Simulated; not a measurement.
# linear Os chain, moments started antiparallel: one chain at several levels of theory

How many channels does the linear Os chain, moments started antiparallel carry, and how sure is the answer?

Program: an electronic-structure code. Level of theory: DFT PBE, plane waves, PAW; relaxation of a chain's period, in the first sound run; inputs show where later runs differ. Results are calculated unless marked as measured.

## (1) Starting point

The cell holds 2 atoms: 2 Os. Its edges and angles: a = 7.500 Å, b = 7.500 Å, c = 5.472 Å, α = 90.0°, β = 90.0°, γ = 90.0°. Vacuum lies along a and b. The structure's axis is c.

## (2) The relaxed wire, level PBE, cutoff 420 eV

Band widths follow the bond lengths, so the chain is relaxed first. The atoms and the third cell vector are free; the box across stays fixed as vacuum. Moments are seeded so that a magnetic state can form if it lies lower. A Fermi-Dirac smearing is set since the result may be a metal. The pressure printed is a third of the stress's trace over the whole box, vacuum included; only the stress along the axis is relaxed.

File input.yaml:

```yaml
crystal:
  lattice:
    - [7.5, 0.0, 0.0]
    - [0.0, 7.5, 0.0]
    - [0.0, 0.0, 5.472]
  atoms:
    - { symbol: Os, position: [0.5, 0.5, 0.0], spin: 1.5 }
    - { symbol: Os, position: [0.5, 0.5, 0.5], spin: -1.5 }
magnetization:
  spin_polarized: true
kpoints:
  mp_grid: { grid: [1, 1, 15] }
scf:
  occupations: { method: fermi_dirac, width: 0.05 }
hamiltonian:
  xc: pbe
relax:
  cell: { fix: [a, b, alpha, beta, gamma] }
  max_steps: 60
```

On the command line:

```bash
dft run input.yaml --threads 4 --pin off --max-ram 8192MiB --backend cpu --events-out ev --progress --plain --runs-dir out
```

Numbers of over 12 decimals in the logs are rounded to 6 here.

Output:

```text
Engine: dft, aarch64-unknown-linux-gnu
Pseudopotentials: kind: paw
Pseudopotential: Os, paw, valence charge 16, recommended cutoff 420 eV (normal), Os.paw
Functional definition: PBE
  parameter kappa = 0.804
  parameter beta = 0.066725
  exchange = pbe_x(kappa = kappa, mu = beta*pi^2/3)
  correlation = pbe_c(beta = beta)
Crystal: 2 atoms, lattice volume = 307.800 Å³
Basis set: ecut = 420 eV, 6059 PW (Γ), exchange–correlation on 108×108×80 points (8 copies of the dense FFT grid, shifted against one another)
Bands: 22, of which v1, the nominal top of the filled ones, is band 16 counted from 1 (15 counted from 0)
Symmetry: 16 space group operations
Space group: P4/mmm (ITA 123), of the structure as read, at distance tolerance 6.8e-5 Å
Magnetic group: BNS 123.348 (UNI 1008), of the structure as read, at distance tolerance 6.8e-5 Å
k-points: 8 of 15
Non-local potential: Os, projectors of the file, l = 0: 3, l = 1: 2, l = 2: 2, l = 3: 1
PAW form: soft (Blöchl's): semilocal exchange-correlation on the pseudo side does not see the compensation charge
PAW one-centre angular grid: Os, 590 points (default); XC on 64 Gauss nodes
Initial density: superposition of atomic densities (neutral atoms: chi_scale 0, normalization atom)
Starting moments: Σ|m| = 3 μB on 2 of 2 sites
Starting magnetic order: antiferromagnet; a translation exchanges its spin sublattices: spin-degenerate at every k-point
Initial wavefunctions: pseudopotential atomic-orbital guess
Functional: x = pbe(κ = 0.804, μ = 0.219515), c = pbe(β = 0.066725)
iter 1 solved again at ethr=1.19e-3 eV; its pass at ethr=3.10e-3 eV (dr2=3.82e-1 eV) is discarded
SCF iter   1: F=—  HF=-22756.312690 eV  |F-HF|=—  |Δ(HF+E_count)|=         —  Δρ=1.07e-2 (↑1.07e-2 ↓1.07e-2)  dr2=3.88e-1  dr2_m=2.72e-1  M=0.000 μB ∫|m|=3.516 μB  β_m=0.30  ethr=1.19e-3  ⟨swp⟩=1.0  Hψ=1016  notcnv=0
Mixer restart at iter 1: flushing history
preconditioner: auto → LDOS  [metal: Δε(μ)=0.011 eV  Ē_g=2.996 eV  σ=0.050 eV  W_gap=0.05  n_scr=30 (ndim 8)  ℏωp=8.5 eV  f_vac=0.656  D(μ)=16.79/eV (n_scr^D=160)]
spin=Collinear: LDOS preconditioning applied to the charge; magnetization (m = ρ↑ − ρ↓) channel mixes plain (no charge-response kernel on spin).
SCF iter   2: F=—  HF=-22756.461864 eV  |F-HF|=—  |Δ(HF+E_count)|=   1.49e-1  Δρ=8.29e-3 (↑8.29e-3 ↓8.29e-3)  dr2=2.04e-1  dr2_m=1.62e-1  M=0.000 μB ∫|m|=3.678 μB  β_m=0.65  ethr=1.19e-3  ⟨swp⟩=1.6  Hψ=183  notcnv=0
SCF iter   3: F=—  HF=-22756.977028 eV  |F-HF|=—  |Δ(HF+E_count)|=         —  Δρ=9.18e-3 (↑9.18e-3 ↓9.18e-3)  dr2=8.82e-2  dr2_m=1.70e-1  M=0.000 μB ∫|m|=4.828 μB  β_m=1.00  ethr=6.39e-4  ⟨swp⟩=2.8  Hψ=300  notcnv=0
Mixer restart at iter 3: flushing history
SCF iter   4: F=—  HF=-22756.923506 eV  |F-HF|=—  |Δ(HF+E_count)|=   5.35e-2  Δρ=1.75e-3 (↑1.75e-3 ↓1.75e-3)  dr2=2.15e-2  dr2_m=5.52e-3  M=0.000 μB ∫|m|=5.024 μB  β_m=0.65  ethr=1.56e-4  ⟨swp⟩=2.6  Hψ=406  notcnv=0
SCF iter   5: F=—  HF=-22756.928150 eV  |F-HF|=—  |Δ(HF+E_count)|=   4.64e-3  Δρ=1.12e-3 (↑1.12e-3 ↓1.12e-3)  dr2=6.76e-3  dr2_m=1.89e-3  M=0.000 μB ∫|m|=5.047 μB  β_m=0.82  ethr=6.72e-5  ⟨swp⟩=2.0  Hψ=268  notcnv=0
SCF iter   6: F=—  HF=-22756.935804 eV  |F-HF|=—  |Δ(HF+E_count)|=   7.65e-3  Δρ=6.58e-4 (↑6.58e-4 ↓6.58e-4)  dr2=2.36e-3  dr2_m=6.72e-4  M=0.000 μB ∫|m|=5.073 μB  β_m=0.91  ethr=2.11e-5  ⟨swp⟩=2.0  Hψ=320  notcnv=0
SCF iter   7: F=—  HF=-22756.938183 eV  |F-HF|=—  |Δ(HF+E_count)|=   2.38e-3  Δρ=3.55e-4 (↑3.55e-4 ↓3.55e-4)  dr2=3.70e-4  dr2_m=2.08e-4  M=0.000 μB ∫|m|=5.071 μB  β_m=0.96  ethr=7.36e-6  ⟨swp⟩=2.0  Hψ=315  notcnv=0
SCF iter   8: F=—  HF=-22756.938594 eV  |F-HF|=—  |Δ(HF+E_count)|=   4.12e-4  Δρ=6.53e-5 (↑6.53e-5 ↓6.53e-5)  dr2=8.84e-6  dr2_m=5.40e-6  M=0.000 μB ∫|m|=5.061 μB  β_m=0.98  ethr=1.16e-6  ⟨swp⟩=2.0  Hψ=307  notcnv=0
SCF iter   9: F=—  HF=-22756.938619 eV  |F-HF|=—  |Δ(HF+E_count)|=   2.46e-5  Δρ=2.35e-5 (↑2.35e-5 ↓2.35e-5)  dr2=1.56e-6  dr2_m=8.97e-7  M=0.000 μB ∫|m|=5.059 μB  β_m=0.99  ethr=2.76e-8  ⟨swp⟩=2.0  Hψ=317  notcnv=0
SCF iter  10: F=—  HF=-22756.938620 eV  |F-HF|=—  |Δ(HF+E_count)|=   1.38e-6  Δρ=4.61e-6 (↑4.61e-6 ↓4.61e-6)  dr2=1.40e-7  dr2_m=2.71e-8  M=0.000 μB ∫|m|=5.059 μB  β_m=0.99  ethr=4.88e-9  ⟨swp⟩=2.0  Hψ=314  notcnv=0
SCF iter  11: F=—  HF=-22756.938620 eV  |F-HF|=—  |Δ(HF+E_count)|=   4.33e-7  Δρ=3.03e-6 (↑3.03e-6 ↓3.03e-6)  dr2=2.31e-8  dr2_m=1.21e-8  M=0.000 μB ∫|m|=5.059 μB  β_m=1.00  ethr=3.13e-10  ⟨swp⟩=2.1  Hψ=620  notcnv=0
SCF iter  12: F=-22756.938619 eV  HF=-22756.938619 eV  |F-HF|=4.37e-11  |Δ(HF+E_count)|=   4.18e-7  Δρ=2.99e-7 (↑2.99e-7 ↓2.99e-7)  dr2=3.10e-10  dr2_m=1.30e-10  M=0.000 μB ∫|m|=5.059 μB  ethr=7.23e-11  ⟨swp⟩=3.0  Hψ=474  notcnv=0
SCF 1 converged in 12 iterations: F = -22756.938619 eV  dr2 = 3.10e-10
  greatest PAW one-centre occupation: 1.000 electrons in one spin orbital (limit 2), on the Os atom at site 1 (counted from 0), in its partial waves of l = 0
relax step   1: F+E_penalty+E_count = -22756.93861925 eV  Δ(F+E_penalty+E_count) = +0.000e0 eV  max|allowed force component| = 0.000e0 eV/Å  Δτ_max = 0.0000 Å  P = -2.879 GPa  Ω = 307.800 Å³  fix = [a, b, alpha, beta, gamma]  reactions: a -0.138, b -0.138 GPa  (12 SCF iters, dr2 threshold 1.00e-7 eV, accepted)
Crystal: 2 atoms, lattice volume = 292.795 Å³
Basis set: ecut = 420 eV, 5745 PW (Γ), exchange–correlation on 108×108×80 points (8 copies of the dense FFT grid, shifted against one another)
Initial density: handed on by an earlier stage of this run
Starting moments: Σ|m| = 3 μB on 2 of 2 sites; this step starts from the density that it was given
Initial wavefunctions: those handed on with the density
iter 1 solved again at ethr=2.01e-5 eV; its pass at ethr=3.10e-3 eV (dr2=6.42e-3 eV) is discarded
SCF iter   1: F=—  HF=-22757.745953 eV  |F-HF|=—  |Δ(HF+E_count)|=         —  Δρ=4.63e-3 (↑4.63e-3 ↓4.63e-3)  dr2=6.70e-3  dr2_m=5.41e-2  M=0.000 μB ∫|m|=4.372 μB  β_m=0.30  ethr=2.01e-5  ⟨swp⟩=1.2  Hψ=1054  notcnv=0
preconditioner: auto → LDOS  [metal: Δε(μ)=0.027 eV  Ē_g=3.570 eV  σ=0.050 eV  W_gap=0.13  n_scr=38 (ndim 8)  ℏωp=8.7 eV  f_vac=0.671  D(μ)=10.64/eV (n_scr^D=80)]
spin=Collinear: LDOS preconditioning applied to the charge; magnetization (m = ρ↑ − ρ↓) channel mixes plain (no charge-response kernel on spin).
SCF iter   2: F=—  HF=-22757.742191 eV  |F-HF|=—  |Δ(HF+E_count)|=   3.76e-3  Δρ=3.55e-3 (↑3.55e-3 ↓3.55e-3)  dr2=3.61e-3  dr2_m=3.18e-2  M=0.000 μB ∫|m|=4.331 μB  β_m=0.65  ethr=2.01e-5  ⟨swp⟩=2.1  Hψ=194  notcnv=0
[...]
relax step   5: F+E_penalty+E_count = -22759.15135135 eV  Δ(F+E_penalty+E_count) = -1.589e-1 eV  max|allowed force component| = 0.000e0 eV/Å  Δτ_max = 0.0000 Å  P = +1.134 GPa  Ω = 247.779 Å³  energy of the carried Pulay correction = +2.533e-3 eV  fix = [a, b, alpha, beta, gamma]  reactions: a -0.144, b -0.144 GPa  (10 SCF iters, dr2 threshold 2.00e-7 eV, accepted)
[...]
relax step   6: F+E_penalty+E_count = -22759.19895758 eV  Δ(F+E_penalty+E_count) = -4.761e-2 eV  max|allowed force component| = 0.000e0 eV/Å  Δτ_max = 0.0000 Å  P = -0.373 GPa  Ω = 253.542 Å³  energy of the carried Pulay correction = +2.268e-3 eV  fix = [a, b, alpha, beta, gamma]  reactions: a -0.145, b -0.145 GPa  (10 SCF iters, dr2 threshold 2.00e-7 eV, accepted)
[...]
relax step   7: F+E_penalty+E_count = -22759.20188439 eV  Δ(F+E_penalty+E_count) = -2.927e-3 eV  max|allowed force component| = 0.000e0 eV/Å  Δτ_max = 0.0000 Å  P = -0.020 GPa  Ω = 252.051 Å³  energy of the carried Pulay correction = +2.336e-3 eV  fix = [a, b, alpha, beta, gamma]  reactions: a -0.144, b -0.144 GPa  (9 SCF iters, dr2 threshold 2.00e-7 eV, accepted)
[...]
relax step   8: F+E_penalty+E_count = -22759.20209175 eV  Δ(F+E_penalty+E_count) = -2.074e-4 eV  max|allowed force component| = 0.000e0 eV/Å  Δτ_max = 0.0000 Å  P = -0.093 GPa  Ω = 252.350 Å³  energy of the carried Pulay correction = +2.322e-3 eV  fix = [a, b, alpha, beta, gamma]  reactions: a -0.144, b -0.144 GPa  (7 SCF iters, dr2 threshold 1.30e-7 eV, accepted)
Basis set: ecut = 420 eV, 4975 PW (Γ), exchange–correlation on 108×108×60 points (8 copies of the dense FFT grid, shifted against one another)
Initial wavefunctions: pseudopotential atomic-orbital guess (no wavefunctions were taken with the density)
iter 1 solved again at ethr=2.86e-7 eV; its pass at ethr=3.10e-3 eV (dr2=9.16e-5 eV) is discarded
SCF iter   1: F=—  HF=-22759.199875 eV  |F-HF|=—  |Δ(HF+E_count)|=         —  Δρ=9.89e-5 (↑9.89e-5 ↓9.89e-5)  dr2=1.57e-5  dr2_m=1.58e-11  M=0.000 μB ∫|m|=0.000 μB  β_m=0.65  ethr=2.86e-7  ⟨swp⟩=3.4  Hψ=1303  notcnv=0
preconditioner: auto → Resta (q_TF=auto, 1.934 Å⁻¹)  ε∞=5.0  [insulator: Δε(μ)=0.148 eV  Ē_g=4.664 eV  σ=0.050 eV  W_gap=0.63  n_scr=38 (ndim 8)  ℏωp=9.4 eV  f_vac=0.674  D(μ)=4.79/eV (n_scr^D=30)  ε∞_Penn≈5.0  vacuum switching on, ρ_ref=1.6e-3 e/Å³]
spin=Collinear: Resta preconditioning applied to the charge; magnetization (m = ρ↑ − ρ↓) channel mixes plain (no charge-response kernel on spin).
SCF iter   2: F=—  HF=-22759.199640 eV  |F-HF|=—  |Δ(HF+E_count)|=   2.35e-4  Δρ=3.58e-5 (↑3.58e-5 ↓3.58e-5)  dr2=1.94e-6  dr2_m=1.25e-10  M=0.000 μB ∫|m|=0.000 μB  β_m=0.57  ethr=4.90e-8  ⟨swp⟩=3.0  Hψ=311  notcnv=0
SCF iter   3: F=—  HF=-22759.199645 eV  |F-HF|=—  |Δ(HF+E_count)|=   4.76e-6  Δρ=1.33e-5 (↑1.33e-5 ↓1.33e-5)  dr2=3.93e-7  dr2_m=8.15e-11  M=0.000 μB ∫|m|=0.000 μB  β_m=0.78  ethr=6.08e-9  ⟨swp⟩=2.6  Hψ=242  notcnv=0
SCF iter   4: F=—  HF=-22759.199647 eV  |F-HF|=—  |Δ(HF+E_count)|=   1.73e-6  Δρ=2.61e-6 (↑2.61e-6 ↓2.61e-6)  dr2=6.54e-8  dr2_m=4.06e-11  M=0.000 μB ∫|m|=0.000 μB  β_m=0.89  ethr=1.23e-9  ⟨swp⟩=2.0  Hψ=241  notcnv=0
SCF iter   5: F=—  HF=-22759.199647 eV  |F-HF|=—  |Δ(HF+E_count)|=   1.71e-7  Δρ=2.31e-7 (↑2.31e-7 ↓2.31e-7)  dr2=1.22e-9  dr2_m=1.49e-11  M=0.000 μB ∫|m|=0.000 μB  β_m=0.94  ethr=2.04e-10  ⟨swp⟩=2.8  Hψ=323  notcnv=0
SCF iter   6: F=—  HF=-22759.199647 eV  |F-HF|=—  |Δ(HF+E_count)|=   2.06e-8  Δρ=1.37e-7 (↑1.37e-7 ↓1.37e-7)  dr2=1.68e-10  dr2_m=7.05e-12  M=0.000 μB ∫|m|=0.000 μB  β_m=0.97  ethr=3.81e-12  ⟨swp⟩=2.0  Hψ=242  notcnv=0
SCF iter   7: F=—  HF=-22759.199647 eV  |F-HF|=—  |Δ(HF+E_count)|=  4.95e-10  Δρ=3.65e-8 (↑3.65e-8 ↓3.65e-8)  dr2=6.58e-12  dr2_m=2.66e-12  M=0.000 μB ∫|m|=0.000 μB  β_m=0.99  ethr=1.00e-12  ⟨swp⟩=2.6  Hψ=302  notcnv=0
SCF iter   8: F=-22759.199647 eV  HF=-22759.199647 eV  |F-HF|=0.00e0  |Δ(HF+E_count)|=  3.64e-12  Δρ=1.34e-8 (↑1.34e-8 ↓1.34e-8)  dr2=4.99e-13  dr2_m=2.67e-13  M=0.000 μB ∫|m|=0.000 μB  ethr=1.00e-12  ⟨swp⟩=4.0  Hψ=674  notcnv=0
the starting moments were not kept: the SCF closed with an absolute magnetisation of 7.6e-6 μB, where they sum to 3 μB in size (2 sites). That is at most 0.1 of that sum. Measured as dr2_m measures the in/out step, that magnetisation stands 8.1e-12 eV from none, at or under the dr2_threshold of 2.0e-11 eV: it is no larger than a step whose dr2_m would equal this threshold.
SCF 9 converged in 8 iterations: F = -22759.199647 eV  dr2 = 4.99e-13
relax step   9: F+E_penalty+E_count = -22759.19964713 eV  Δ(F+E_penalty+E_count) = +2.445e-3 eV  max|allowed force component| = 0.000e0 eV/Å  Δτ_max = 0.0000 Å  P = -0.095 GPa  Ω = 252.350 Å³  fix = [a, b, alpha, beta, gamma]  reactions: a -0.144, b -0.144 GPa  stress off target by 3.94e-3 GPa on what of the cell is left free  SCF on the basis re-selected at this cell (its energy is not comparable with the rows above)  (8 SCF iters)
basis re-selected at this cell: Δ(F+E_penalty+E_count) = +2.445e-3 eV, ΔP = -0.001 GPa vs the last step (what re-selecting the basis moved, of the pressure what is left beyond the Pulay correction that the steps carried, after the strain that the cell walked since its last selection, with what the two solves' SCF thresholds leave and, on support functions, any second-order correction that the steps lacked; it is no measure of the basis error at this ecutwfc). The dense FFT grid was sized anew with the basis: this SCF ran on 54×54×30 points, the steps before it on 54×54×40, so part of this shift can come from that change (see relax.cell in the input reference). [rest of the remark cut]
SCF converged after 8 iterations
Magnetization: 0.0000 μB (16.0000 up, 16.0000 down)
Absolute magnetization: 0.0000 μB (∫|ρ↑−ρ↓|, with the PAW one-centre terms)
Spin contamination: 0.0000 ħ² per cell (⟨S²⟩ above its minimum at these occupations)
Per-site moments (μB) at R_I (Å): [(-2.288688805794288e-6, 0.925284), (2.288688805794288e-6, 0.925284)]
Free energy (F): -22759.199647 eV
Harris-Foulkes:  -22759.199647 eV  (|F-HF|=0.00e0)
Internal energy: -22759.158807 eV  (E = F + TS)
E sigma→0 (E₀):  -22759.179227 eV
Entropy (-TS):   -0.040840 eV (-20.420 meV/atom)
Fermi energy:    -1.916953 eV
--- Per-component energies (eV) ---
  E_band       = -979.291360
  E_kinetic    = 1122.112142
  E_local      = -8096.520284  (includes V_loc(G=0)·N_el)
  E_nonlocal   = 0.159485
  E_hartree    = 3485.606871
  E_xc         = -524.594499
  E_vxc        = -555.672063  (∫ρ·V_xc dr)
  E_paw        = -18024.716461  (= ΣΔE_a)
  E_vpaw       = -420.584299  (= ΣTr[D̂ρ^β])
  E_aug_tail   = -0.000141  (compensation charges beyond the density's cutoff)
  E_ewald      = -721.205920
  E_smearing   = -0.040840  (= −TS)
  E_closure    = 0.000000  (closes the sum)
  Σ components = -22759.199647   (vs F -22759.199647, Δ=0.00e0)
--- Forces (eV/Å), atoms counted from 1 ---
  atom   1  Os     0.00000000     0.00000000     0.00000000
  atom   2  Os     0.00000000    -0.00000000     0.00000000
  max |Σ_I F_I| component: 1.77e-28 eV/Å
--- Stress (GPa, compression-positive) ---
       -0.143901       0.000000       0.000000
        0.000000      -0.143901       0.000000
        0.000000       0.000000       0.003937
  P = ⅓ Tr σ = -0.0946 GPa (-0.946 kbar)
--- Relaxed structure (8 steps of the walk, 8 accepted, 1 SCFs on fresh bases) ---
  F+E_penalty+E_count = -22759.19964713 eV   max|allowed force component| = 0.000e0 eV/Å   (the final SCF, on the basis selected at the relaxed cell)
  cell:  # Å, volume = 252.3503 Å³
    - [7.5, 0.0, 0.0]
    - [0.0, 7.5, 0.0]
    - [0.0, 0.0, 4.486227]
  atoms:
    - { symbol: Os, position: [0.5, 0.5, 0.0] }
    - { symbol: Os, position: [0.5, 0.5, 0.5] }
```

Elapsed: 19 s, on 4 threads of Arm Neoverse V1, shared host; peak memory 0.59 GiB; 66 s of CPU time.

Step by step:

```
step  energy less that of the first step (eV)  largest force component (eV/Å)  pressure (GPa)  volume (Å³)
   1                                   0.0000                          0.0000           -2.88       307.80
   2                                  -0.8026                          0.0000           -2.96       292.79
   3                                  -1.5389                          0.0000           -2.35       277.79
   4                                  -2.0538                          0.0000           -2.07       262.78
   5                                  -2.2127                          0.0000            1.13       247.78
   6                                  -2.2603                          0.0000           -0.37       253.54
   7                                  -2.2633                          0.0000           -0.02       252.05
   8                                  -2.2635                          0.0000           -0.09       252.35
  9*                                  -2.2610                          0.0000           -0.09       252.35
```

Relaxation steps marked * repeat the geometry before them on a plane-wave basis chosen anew for their cell, so energy and pressure can jump there.

The run keeps the 16 symmetry operations that it works with, so distortions that break them were not tested.

```
cell as run  before  after   change
      c (Å)   5.472  4.486  -18.0 %
```

Final coordinates:

```xyz
2
Lattice="7.5000 0.0000 0.0000 0.0000 7.5000 0.0000 0.0000 0.0000 4.4862" Properties=species:S:1:pos:R:3
Os    3.7500    3.7500    0.0000
Os    3.7500    3.7500    2.2431
```

This step gave:

| Quantity | Value |
| --- | --- |
| energy at zero smearing | -22759.1792 eV |
| cell length along the wire | 4.486 Å |

The cell's length comes to 4.486 Å with no moment. The two atoms stand evenly on a line, so the true period is half of it. That is -18 % against the start, more than a small adjustment.

The cell shrank by 18.0 % in its periodic edges.

(Continued in part 2 of 4.)

[Logs are printed without paths, hosts, clocks, repeated set-up lines and the standing remarks that a program may print on its own settings, such as how far it seeks lower states.]

[Hosts, paths, dates, database ids (printed as entryN), source tags and the programs' standing remarks are cut or masked in the printed files.]
